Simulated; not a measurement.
# Equation of state of tantalum, simple cubic

These are results of DFT, r2SCAN, plane waves (500 eV) with PAW, scalar-relativistic, not measurements. The PAW files were generated under PBE, with cores re-solved for the functional.

The cell is scaled uniformly from the relaxed one, with fractional coordinates and shape fixed. Energies are extrapolated to zero smearing, pressures are those at the given smearing. Magnetic state: spin not included.

```json
{"V (Å³/atom)": "17.804", "E − E₀ (meV/atom)": "162.4", "P (GPa)": "24.20"}
{"V (Å³/atom)": "18.613", "E − E₀ (meV/atom)": "66.4", "P (GPa)": "14.47"}
{"V (Å³/atom)": "19.423", "E − E₀ (meV/atom)": "15.0", "P (GPa)": "6.55"}
{"V (Å³/atom)": "20.232", "E − E₀ (meV/atom)": "0.0", "P (GPa)": "0.07"}
{"V (Å³/atom)": "21.041", "E − E₀ (meV/atom)": "14.9", "P (GPa)": "-5.26"}
{"V (Å³/atom)": "21.851", "E − E₀ (meV/atom)": "54.3", "P (GPa)": "-9.63"}
{"V (Å³/atom)": "22.660", "E − E₀ (meV/atom)": "113.8", "P (GPa)": "-13.24"}
```

Question: Fit a third-order Birch-Murnaghan equation.

Answer: V₀ = 20.21 Å³/atom, B₀ = 148 GPa, B₀′ = 3.9.

Timing: 7 timed runs behind this (r2SCAN equation of state) took 5.2 to 8.7 s of wall time each (median 5.5 s), on one thread of Intel Xeon Platinum 8259CL (Skylake/Cascade Lake). The hosts were shared with other jobs. The program was a development build.
